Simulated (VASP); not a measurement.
AlCl:

```
CELL_PARAMETERS angstrom
0.00000 2.84863 2.84863
2.84863 0.00000 2.84863
2.84863 2.84863 0.00000
ATOMIC_POSITIONS crystal
Al 0.50000 0.50000 0.50000
Cl 0.00000 0.00000 0.00000
```

The cell was built by a generator and needn't be a form met in nature.

- Program: VASP 6.6.1
- Task: relaxation of cell and atoms
- Functional: PBE
- Dispersion: MBD
- Potentials or basis: VASP PAW PBE potentials, release 64 (Al, Cl)
- Cutoff: 600 eV
- k mesh: 8 × 8 × 8
- Occupations: fermi-dirac, width 0.05 eV
- Spin: no spin polarisation

At the start: pressure 4.1 GPa; volume 23.12 Å³/atom.

Q: How do energy, volume and symmetry change on relaxing?

A: Over 4 steps the energy falls by 41.3 meV/atom and the volume is 26.81 Å³/atom (+16.0 %); space group Fm-3m (No. 225, to 0.05 Å).

The path:
| step | energy change (eV) | largest force (eV/Å) | pressure (GPa) | volume (Å³) |
| --- | --- | --- | --- | --- |
| 1 | 0.0000 | 0.0000 | 4.14 | 46.23 |
| 2 | -0.0680 | 0.0000 | 1.54 | 50.34 |
| 3 | -0.0825 | 0.0000 | 0.16 | 53.27 |
| 4 | -0.0826 | 0.0000 | 0.03 | 53.63 |

Final structure:
```cif
data_structure
_symmetry_space_group_name_H-M 'P 1'
_symmetry_Int_Tables_number 1
_cell_length_a 4.2328
_cell_length_b 4.2328
_cell_length_c 4.2328
_cell_angle_alpha 60.000
_cell_angle_beta 60.000
_cell_angle_gamma 60.000
_cell_volume 53.63
loop_
_atom_site_label
_atom_site_type_symbol
_atom_site_fract_x
_atom_site_fract_y
_atom_site_fract_z
_atom_site_occupancy
Al1 Al 0.50000 0.50000 0.50000 1
Cl1 Cl 0.00000 0.00000 0.00000 1
```

Caveat: the volume moved by over 15 % at a fixed basis, so the end points are rough.

The VASP run behind this (2 atoms in its input) took 46 s of wall time on one MPI rank of Intel Xeon Platinum 8488C (Sapphire Rapids). The command was `mpirun -np 1 vasp_std > vasp.out`. The host was shared with other jobs.
